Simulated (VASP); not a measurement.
Here is a VASP 6.6.1 calculation.

The input INCAR:

```
PREC     = Accurate       # precision mode
ENCUT    = 520            # plane-wave cutoff, eV
EDIFF    = 1E-7           # SCF threshold, eV
ISMEAR   = 0              # smearing method
SIGMA    = 0.01           # smearing width, eV
LREAL    = False          # projectors in reciprocal space
LASPH    = True           # aspherical terms in the spheres
NELM     = 60             # most SCF steps
ALGO     = Fast           # electronic algorithm
ISIF     = 2              # what is computed and relaxed
LWAVE    = False          # write WAVECAR
LCHARG   = True           # write CHGCAR
GGA      = PE             # functional
LELF     = True           # ELF
LVHAR    = True         
LVACPOTAV= True
```

Contents of KPOINTS:

```
regular mesh
0
Gamma
  1 1 1
```

The input POSCAR:

```
CsBr
1.0
    9.0000000000      0.0000000000      0.0000000000
    0.0000000000      9.0000000000      0.0000000000
    0.0000000000      0.0000000000     13.0000000000
Br Cs
1 1
Direct
    0.4979050000      0.4980350000      0.3848650000
    0.4987960000      0.5014990000      0.6214470000
```

Potentials or basis: VASP PAW PBE potentials, release 64 (Br, Cs_sv).

The run is started by

```sh
$ cat potpaw_PBE.64/Br/POTCAR potpaw_PBE.64/Cs_sv/POTCAR > POTCAR
$ mpirun -np 1 vasp_gam > vasp.out
```

Task: Estimate the largest force.

Result: 0.009 eV/Å.

Task: Estimate the gap between the frontier levels.

Result: 2.81 eV.

Forces in eV/Å, atoms in the order of the input:
```
Br   0.000 -0.001 -0.009
Cs   0.000  0.001  0.009
```

Caveat: spin-orbit coupling is left out, which moves the levels of the heavy elements.

Run time: the PBE single point behind this (2 atoms in its input) took 82 s (wall time) on one MPI rank of Intel Xeon Platinum 8559C (Emerald Rapids). The host was shared with other jobs.
